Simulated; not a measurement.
Level of theory: DFT PBE, scalar-relativistic, plane waves, PAW. Settings: cutoff 420 eV, Γ-centred meshes spaced at most about 0.3 Å⁻¹, and about 0.25 Å⁻¹ or finer for metals (2π included), Gaussian smearing. No spin polarisation.

The zero of energy is the elements' standard structures at the same level (N₂ as a molecule); no fitted shifts are applied.

These are static total energies at zero pressure. Larger cells and other orderings weren't all tried, so the list isn't exhaustive.

A search for Zr2BN3 gave 6 distinct relaxed structures. Coordination counts N atoms around B and Zr (those within 1.25 times the shortest such distance or 1.15 times the sum of covalent radii; the shortest distance is added where it is long for a bond). Cells relaxed within their symmetry can be saddle points.

Task: What is the best candidate for Zr2BN3?

Result: The one with space group Amm2 (No. 38), reached from: a relaxed cell, shaken at random and relaxed again. It has a = 3.306 Å, b = 3.016 Å, c = 13.160 Å, 10.9 Å³/atom, no gap on the mesh. Around Zr on its first site lie 6 N at 2.21–2.28 Å and 2 Zr at 3.02 Å; Zr on its second site is surrounded by 7 N at 2.26–2.41 Å, 4 B at 2.53 Å and 2 Zr at 3.02 Å; B has 3 N at 1.53–1.61 Å and 4 Zr at 2.53 Å; around N on its first site lie 2 B at 1.61 Å and 3 Zr at 2.28–2.41 Å; 2 more sites not described. Its energy over the elements is −1.17 eV/atom. A negative formation energy is needed for stability but isn't enough: competing phases decide. An observed structure of this formula, if there is one, may be missing.

```
CELL_PARAMETERS angstrom
3.30620 0.00000 0.00000
0.00000 1.50780 6.57988
0.00000 -1.50780 6.57988
ATOMIC_POSITIONS crystal
Zr 0.50000 0.50617 0.50617
Zr 0.00000 0.20009 0.20009
B 0.50000 0.79005 0.79005
N 0.50000 0.33326 0.33326
N 0.50000 0.67412 0.67412
N 0.00000 0.02119 0.02119
```

Task: How much higher is the P-3m1 structure with 10.2 Å³/atom and coordination Zr 6, B 6 from 2.0 Å (reached from: Mg2ZnO3 type (P-3m1))?

Result: 0.70 eV/atom. It has no gap on its mesh.

Task: How much higher is the P4mm structure with 31.9 Å³/atom and coordination Zr 2, B 4 from 3.3 Å (reached from: random cell)?

Result: 1.18 eV/atom. It has no gap on its mesh. It holds N–N pairs as short as in free N₂ molecules (shortest 1.10 Å).
